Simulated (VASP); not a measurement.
# TiTe: relaxation of the atoms with r2SCAN

Crystal: TiTe.

```
Ti Te
1.0
     0.00000    3.31060    3.31060
     3.31060    0.00000    3.31060
     3.31060    3.31060    0.00000
Ti Te
1 1
Direct
  0.00225 0.99972 0.00133
  0.24334 0.24274 0.26456
```

The cell comes from a database or a generator and needn't be the stable form of this composition.

The cell isn't the ideal one: atoms moved at random, drawn with an rms of 0.05 Å.

```json
{
  "Program": "VASP 6.6.1",
  "Task": "relaxation of the atoms",
  "Functional": "r2SCAN",
  "Potentials or basis": "VASP PAW PBE potentials, release 64 (Ti_sv, Te)",
  "Cutoff": "520 eV",
  "k mesh": "5 × 5 × 5",
  "Occupations": "gaussian, width 0.05 eV",
  "Spin": "no spin polarisation",
  "Optimiser": "BFGSLineSearch",
  "Further INCAR settings": "ALGO = Normal; EDIFF = 1.00e-06"
}
```

| Item | Value |
| --- | --- |
| Energy gained by relaxing | 4.0 meV/atom |
| Ionic steps | 3 |
| Pressure after relaxing | -7.2 GPa |
| Band gap on the k mesh | none (metal or under the smearing width) |

The path:
| step | energy change (eV) | largest force (eV/Å) | pressure (GPa) |
| --- | --- | --- | --- |
| 1 | 0.0000 | 0.2771 | -7.17 |
| 2 | -0.0079 | 0.0194 | -7.21 |
| 3 | -0.0079 | 0.0006 | -7.22 |

Final structure:
```
CELL_PARAMETERS angstrom
0.00000 3.31060 3.31060
3.31060 0.00000 3.31060
3.31060 3.31060 0.00000
ATOMIC_POSITIONS crystal
Ti 0.99779 0.99622 0.00797
Te 0.24780 0.24624 0.25791
```

Levels at points of the mesh, in eV from the Fermi level:
```tsv
k point	band 5	band 6	band 7	band 8	band 9	band 10	band 11	band 12	band 13
(0.00, 0.00, 0.00)	-12.52	-3.31	-3.31	-3.31	0.17	0.17	1.20	2.23	2.23
```

Wall time 4.3 min on 1 thread of Intel(R) Xeon(R) 6975P-C (Granite Rapids), with other jobs on the host, peak memory 0.24 GiB.

Caveat: the PAW data sets were made with another functional, which shifts forces and pressure a little. Spin-orbit coupling is left out, which matters for the levels of Te.
